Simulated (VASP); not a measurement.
# FeNi₃: Mössbauer parameters, by functional and GGA

FeNi₃, Pm-3m (no. 221), 4 atoms in the cell.

| Functional | GGA | LASPH | Quadrupole splitting of Fe (mm/s) | Contact field of Fe (T) |
|---|---|---|---|---|
| LDA | CA | T | 0.000 | -29.0 |
| PBE | PE | T | 0.000 | -33.7 |
| PBEsol | PS | T | 0.000 | -33.9 |
| RPBE | RP | T | 0.000 | -34.1 |
| r2SCAN | default | T | 0.000 | -20.9 |
| SCAN | default | T | 0.000 | -19.1 |
| TPSS | default | T | 0.000 | -27.4 |
| PBE | PE | F | 0.000 | -34.0 |

Limits: These potentials hold the 3s shell of Ni in the core and of Fe in the valence; contact fields depend strongly on where it sits.

## Input of the first row

INCAR:
```
GGA = CA
PREC = Accurate
ENCUT = 550
EDIFF = 1E-7
LREAL = F
LASPH = T
ALGO = Normal
NELM = 120
LWAVE = F
LCHARG = F
ISMEAR = 1
SIGMA = 0.1
ISPIN = 2
MAGMOM = 1 1 1 3
LORBIT = 11
LMAXMIX = 4
KPAR = 4
LEFG = T
QUAD_EFG = 162 160
LHYPERFINE = T
NGYROMAG = -3.8114 1.3789
```

KPOINTS:
```
k-points
0
Gamma
  9 9 9
```

POSCAR:
```
FeNi3
1.0
    3.5450000000      0.0000000000      0.0000000000
    0.0000000000      3.5450000000      0.0000000000
    0.0000000000      0.0000000000      3.5450000000
Ni Fe
3 1
Direct
    0.5000000000      0.5000000000      0.0000000000
    0.5000000000      0.0000000000      0.5000000000
    0.0000000000      0.5000000000      0.5000000000
    0.0000000000      0.0000000000      0.0000000000
```

Commands:
```
cat potpaw_LDA.64/Ni_pv/POTCAR potpaw_LDA.64/Fe_sv/POTCAR > POTCAR
mpirun -np 4 vasp_std > vasp.out
```

Changes of the last row against the first:
```
- GGA = CA
- LASPH = True
+ GGA = PE
+ LASPH = False
- cat potpaw_LDA.64/Ni_pv/POTCAR potpaw_LDA.64/Fe_sv/POTCAR > POTCAR
+ cat potpaw_PBE.64/Ni_pv/POTCAR potpaw_PBE.64/Fe_sv/POTCAR > POTCAR
```

VASP 6.6.1 took 55 s on 4 cores (Intel Xeon 6975P-C (Granite Rapids)), a shared host.
